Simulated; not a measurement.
All numbers below come from an electronic-structure code, DFT PBE, scalar-relativistic, plane waves, PAW. All cells share a 420 eV cutoff and Γ-centred k meshes spaced about 0.3 Å⁻¹ or finer (0.25 for metals, 2π included). No spin polarisation.

These are static total energies at zero pressure.

Two forms of In₃BiO₃ were relaxed alike.

A.

```
In Bi O
1.0
     3.34911    0.00000    0.00000
    -1.67456    2.90041    0.00000
     0.00000    0.00000   14.66588
In Bi O
3 1 3
Direct
  0.66667 0.33333 0.02804
  0.00000 0.00000 0.51392
  0.33333 0.66667 0.23125
  0.00000 0.00000 0.72659
  0.33333 0.66667 0.97149
  0.66667 0.33333 0.28928
  0.00000 0.00000 0.13043
```

B.

```
In Bi O
1.0
     3.27371    0.00000    0.00000
     0.00000    3.27371    0.00000
     0.00000    0.00000   11.28781
In Bi O
3 1 3
Direct
  0.00000 0.00000 0.00000
  0.50000 0.50000 0.25825
  0.50000 0.50000 0.74176
  0.00000 0.00000 0.50000
  0.50000 0.50000 0.00000
  0.00000 0.00000 0.18859
  0.00000 0.00000 0.81141
```

Problem. Which is lower in energy, and by how much?

Solution. A is lower, by 91 meV/atom. A has space group P3m1 (No. 156), 20.4 Å³/atom and no gap on its mesh; B has space group P4/mmm (No. 123), 17.3 Å³/atom and no gap. Counting O atoms around Bi and In (those within 1.25 times the shortest such distance or 1.15 times the sum of covalent radii, 1.27 where that leaves under three; a plus sign parts nearer from farther groups; the shortest distance is added where it exceeds 1.18 times the sum of covalent radii; a slash parts the counts of unlike sites), A has In 3 from 3.8 Å/3+3, Bi 3 from 4.1 Å and B has In 4+1/6, Bi 2 from 3.5 Å. In A, In on its first site is surrounded by 3 O at 2.10 Å and 3 O at 2.45 Å; Bi has 1 In at 3.12 Å and 6 Bi at 3.35 Å; O on its first site has 3 In at 2.10 Å; 4 more sites not described. In B, In on a site of symmetry 4/mmm is surrounded by 2 O at 2.13 Å and 4 O at 2.31 Å; around Bi lie 4 Bi at 3.27 Å, 2 O at 3.52 Å and 8 In at 3.58 Å; around O on a site of symmetry 4/mmm lie 4 In at 2.31 Å; 2 more sites not described. Both come from trial cells of a structure search, whose lowest cell (R3m, 20.7 Å³/atom) lies 50 meV/atom below the lower of the two.

Weakly bound directions are ill-defined at this level, which has no dispersion term (P3m1), and this can change margins and order among such cells. Spin–orbit coupling, which can matter for Bi, is left out. With atoms moved at random, A went lower on a coarse mesh, which no converged run confirmed. Other cells relaxed within their symmetry can be saddle points. Some types were kept out of the candidates beforehand, so the set may lack a known form.

Run times: 3 of the runs behind this (PBE cell relaxation; inputs of 7 atoms) took 37 s to 1.9 min of wall time each, on one thread of Intel Xeon 6975P-C (Granite Rapids). Launch command: `dft run input.yaml --threads 1 --pin off --max-ram 2560MiB --backend cpu --events-out ev --progress --plain --runs-dir out`. The hosts were shared, and the program was a development build.
